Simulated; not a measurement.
input.yaml

```yaml
crystal:
  lattice:
    - [-2.022753214, 2.022753214, 2.022753214]
    - [2.022753214, -2.022753214, 2.022753214]
    - [2.022753214, 2.022753214, -2.022753214]
  atoms:
    - { symbol: "Y", position: [0.0, 0.0, 0.0] }
hamiltonian:
  xc: pbe
  pseudopotentials:
    kind: paw_fr
    paw:
      "Y": "pseudopotentials/Y.paw"
basis:
  ecutwfc: 420
  fft_grid_basis: typed
kpoints:
  mp_grid: { grid: [11, 11, 11], shift: [0, 0, 0] }
magnetization:
  noncollinear: true
  spin_orbit: true
scf:
  occupations: { method: fermi_dirac, width: 0.1 }
```

and its output:

```
Engine: dft, x86_64-unknown-linux-gnu
Pseudopotentials: kind: paw_fr
Pseudopotential: Y, paw_fr, valence charge 11, recommended cutoff 420 eV (normal) 
Functional definition: PBE
  parameter kappa = 0.804
  parameter beta = 0.06672455060314922
  exchange = pbe_x(kappa = kappa, mu = beta*pi^2/3)
  correlation = pbe_c(beta = beta)
non-collinear run that drives no moment, with spin-orbit: no starting moment large enough to seed its density (crystal.atoms[].spin), no starting occupations that ask for one, no magnetisation constraint and no magnetic field, so the semilocal B_xc is pinned to zero
Crystal: 1 atoms, lattice volume = 33.105 Å³
Basis set: ecut = 420 eV, 627 PW (Γ)
Bands: 20, of which v1, the nominal top of the filled ones, is band 11 counted from 1 (10 counted from 0)
Symmetry: 48 space group operations + 48 with time reversal
Magnetic group: BNS 229.141 (UNI 1643), of the structure as read, at distance tolerance 3.2e-5 Å
k-points: 56 of 1331
Projection manifold: j_resolved (fully-relativistic pseudo-atomic orbitals)
Non-local potential: Y, projectors of the file, l = 0: 3, l = 1: 4, l = 2: 4, l = 3: 2
PAW form: soft (Blöchl's): semilocal exchange-correlation on the pseudo side does not see the compensation charge
PAW one-centre angular grid: Y, 590 points (default); XC on 64 Gauss nodes
Initial density: superposition of atomic densities (chi_scale 0.1, normalization cell)
Initial wavefunctions: pseudopotential atomic-orbital guess
Functional: x = pbe(κ = 0.804, μ = 0.2195149727645171), c = pbe(β = 0.06672455060314922)
SCF iter   1: F=—  HF=-3849.338372 eV  |F-HF|=—  |Δ(HF+E_count)|=         —  Δρ=1.44e-2  dr2=1.05e-1  dr2_m=0.00e0 (ungated)  ethr=3.10e-3  |M|=0.00e0 ∫|m|=0.00e0 μB  |m|>n=0.0e0 m-floor=0.0e0 τ_xc=0.0e0  β_m=0.30  ⟨swp⟩=7.5  Hψ=3262  notcnv=0  defer=18
spin=Noncollinear: Kerker preconditioning applied to the charge; magnetization (m_x, m_y, m_z) channels mix plain (no charge-response kernel on spin).
SCF iter   2: F=—  HF=-3849.328159 eV  |F-HF|=—  |Δ(HF+E_count)|=   1.02e-2  Δρ=1.18e-2  dr2=7.17e-2  dr2_m=0.00e0 (ungated)  ethr=9.52e-4  |M|=0.00e0 ∫|m|=0.00e0 μB  |m|>n=0.0e0 m-floor=0.0e0 τ_xc=0.0e0  β_m=0.49  ⟨swp⟩=1.0  Hψ=784  notcnv=0  defer=30
SCF iter   3: F=—  HF=-3849.310913 eV  |F-HF|=—  |Δ(HF+E_count)|=   1.72e-2  Δρ=2.41e-3  dr2=2.03e-3  dr2_m=0.00e0 (ungated)  ethr=6.52e-4  |M|=0.00e0 ∫|m|=0.00e0 μB  |m|>n=0.0e0 m-floor=0.0e0 τ_xc=0.0e0  β_m=0.72  ⟨swp⟩=3.0  Hψ=998  notcnv=0  defer=30
SCF iter   4: F=—  HF=-3849.311060 eV  |F-HF|=—  |Δ(HF+E_count)|=   1.47e-4  Δρ=9.82e-4  dr2=4.53e-4  dr2_m=0.00e0 (ungated)  ethr=1.84e-5  |M|=0.00e0 ∫|m|=0.00e0 μB  |m|>n=0.0e0 m-floor=0.0e0 τ_xc=0.0e0  β_m=0.82  ⟨swp⟩=1.0  Hψ=520  notcnv=0  defer=30
SCF iter   5: F=—  HF=-3849.311028 eV  |F-HF|=—  |Δ(HF+E_count)|=   3.23e-5  Δρ=1.03e-4  dr2=3.52e-6  dr2_m=0.00e0 (ungated)  ethr=4.12e-6  |M|=0.00e0 ∫|m|=0.00e0 μB  |m|>n=0.0e0 m-floor=0.0e0 τ_xc=0.0e0  β_m=0.91  ⟨swp⟩=2.6  Hψ=813  notcnv=0  defer=30
SCF iter   6: F=—  HF=-3849.311028 eV  |F-HF|=—  |Δ(HF+E_count)|=   1.59e-7  Δρ=2.11e-5  dr2=1.13e-7  dr2_m=0.00e0 (ungated)  ethr=3.20e-8  |M|=0.00e0 ∫|m|=0.00e0 μB  |m|>n=0.0e0 m-floor=0.0e0 τ_xc=0.0e0  β_m=0.95  ⟨swp⟩=2.0  Hψ=852  notcnv=0  defer=54
SCF iter   7: F=-3849.311028 eV  HF=-3849.311028 eV  |F-HF|=3.59e-9  |Δ(HF+E_count)|=   4.78e-8  Δρ=4.49e-6  dr2=9.24e-9  dr2_m=0.00e0 (ungated)  ethr=9.09e-10  |M|=0.00e0 ∫|m|=0.00e0 μB  |m|>n=0.0e0 m-floor=0.0e0 τ_xc=0.0e0  ⟨swp⟩=2.0  Hψ=1095  notcnv=0
SCF 1 converged in 7 iterations: F = -3849.311028 eV  dr2 = 9.24e-9
SCF converged after 7 iterations
Magnetization: |M| = 0.0000 μB,  M = (+0.0000, +0.0000, +0.0000) μB
Absolute magnetization: 0.0000 μB (∫|m|)
  site 0: m = (+0.0000, +0.0000, +0.0000) μB, |m| = 0.0000 μB  (R = 1.45 Å)
Free energy (F): -3849.311028 eV
Harris-Foulkes:  -3849.311028 eV  (|F-HF|=3.59e-9)
Internal energy: -3849.230671 eV  (E = F + TS)
E sigma→0 (E₀):  -3849.270849 eV
Entropy (-TS):   -0.080357 eV (-80.357 meV/atom)
Fermi energy:    9.374724 eV
--- Per-component energies (eV) ---
  E_band       = -123.163239
  E_kinetic    = 304.371168
  E_local      = -616.206987  (includes V_loc(G=0)·N_el)
  E_nonlocal   = 49.892872
  E_hartree    = 195.176474
  E_xc         = -172.804720
  E_vxc        = -198.353303  (∫ρ·V_xc dr)
  E_paw        = -2825.969680  (= ΣΔE_a)
  E_vpaw       = -53.217681  (= ΣTr[D̂ρ^β])
  E_aug_tail   = 0.000003  (compensation charges beyond the density's cutoff)
  E_ewald      = -783.689800
  E_smearing   = -0.080357  (= −TS)
  E_closure    = -0.000000  (closes the sum)
  Σ components = -3849.311028   (vs F -3849.311028, Δ=0.00e0)
```

Timing: the run behind this took 4.4 s of wall time on one thread (processor not recorded). The program was a development build.
